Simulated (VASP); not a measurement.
# PbTe: band gap with a hybrid functional, by functional

PbTe, Fm-3m (no. 225), 2 atoms in the cell.

| Functional | Gap, path and mesh (eV) | Direct gap, path and mesh (eV) | Gap on the mesh (eV) | Direct gap at Γ (eV) | Time (s) |
|---|---|---|---|---|---|
| hybrid, METAGGA = R2SCAN AEXX = 0.05 | 1.19 | 1.19 | 1.19 | 6.15 | 418 |
| hybrid, METAGGA = R2SCAN AEXX = 0.1 | 1.35 | 1.35 | 1.35 | 6.46 | 461 |
| hybrid, METAGGA = R2SCAN AEXX = 0.2 | 1.70 | 1.70 | 1.70 | 7.08 | 452 |
| hybrid, METAGGA = R2SCAN AEXX = 0.3 | 2.05 | 2.05 | 2.05 | 7.70 | 397 |
| hybrid, METAGGA = R2SCAN AEXX = 0.5 | 2.77 | 2.77 | 2.77 | 8.95 | 477 |

Limits: Spin-orbit coupling is left out, and with elements this heavy it changes the gap; unscreened exchange converges slowly with the k mesh, and this mesh is modest.

## Input of the first row

INCAR.step1:
```
SYSTEM = TePb
ALGO     = Normal         ! electronic algorithm
EDIFF    = 1E-5           ! SCF threshold, eV
ENCUT    = 450            ! plane-wave cutoff, eV
GGA      = PE             ! functional
GGA_COMPAT= .False.      
ISIF     = 2              ! what is computed and relaxed
ISMEAR   = 0              ! smearing method
KPAR     = 4            
LASPH    = .True.         ! aspherical terms in the spheres
LCHARG   = .False.        ! write CHGCAR
LREAL    = .False.        ! projectors in reciprocal space
LWAVE    = .True.         ! write WAVECAR
NBANDS   = 17             ! bands
NELM     = 150            ! most SCF steps
PREC     = Accurate       ! precision mode
SIGMA    = 0.02           ! smearing width, eV
```

INCAR.step2, as INCAR.step1 but for:
```
- EDIFF = 1E-5
- GGA = PE
- LWAVE = .True.
+ AEXX = 0.05
+ EDIFF = 1E-6
+ HFRCUT = -1
+ ISTART = 1
+ LHFCALC = .True.
+ LMIXTAU = .True.
+ LWAVE = .False.
+ METAGGA = R2SCAN
+ PRECFOCK = Fast
```

KPOINTS:
```
k-points
0
Gamma
  4 4 4
```

KPOINTS_OPT:
```
path GXWKGLUWLK,UX
4
line-mode
reciprocal
 0.0000000000  0.0000000000  0.0000000000  G
 0.5000000000  0.0000000000  0.5000000000  X

 0.5000000000  0.0000000000  0.5000000000  X
 0.5000000000  0.2500000000  0.7500000000  W

 0.5000000000  0.2500000000  0.7500000000  W
 0.3750000000  0.3750000000  0.7500000000  K

 0.3750000000  0.3750000000  0.7500000000  K
 0.0000000000  0.0000000000  0.0000000000  G

 0.0000000000  0.0000000000  0.0000000000  G
 0.5000000000  0.5000000000  0.5000000000  L

 0.5000000000  0.5000000000  0.5000000000  L
 0.6250000000  0.2500000000  0.6250000000  U

 0.6250000000  0.2500000000  0.6250000000  U
 0.5000000000  0.2500000000  0.7500000000  W

 0.5000000000  0.2500000000  0.7500000000  W
 0.5000000000  0.5000000000  0.5000000000  L

 0.5000000000  0.5000000000  0.5000000000  L
 0.3750000000  0.3750000000  0.7500000000  K

 0.6250000000  0.2500000000  0.6250000000  U
 0.5000000000  0.0000000000  0.5000000000  X
```

POSCAR:
```
TePb
1.0
    0.0000000000      3.2310000000      3.2310000000
    3.2310000000      0.0000000000      3.2310000000
    3.2310000000      3.2310000000      0.0000000000
Pb Te
1 1
Direct
    0.0000000000      0.0000000000      0.0000000000
    0.5000000000      0.5000000000      0.5000000000
```

Commands (each step's output is kept before the next begins):
```
cat potpaw_PBE.64/Pb_d/POTCAR potpaw_PBE.64/Te/POTCAR > POTCAR
cp INCAR.step1 INCAR
mpirun -np 4 vasp_std > vasp.out
cp INCAR.step2 INCAR
mpirun -np 4 vasp_std > vasp.out
```

Changes of the last row against the first:
```
(step 2)
- AEXX = 0.05
+ AEXX = 0.5
```

VASP 6.6.1 took 418 s on 4 cores (Intel Xeon Platinum 8488C (Sapphire Rapids)), a shared host.
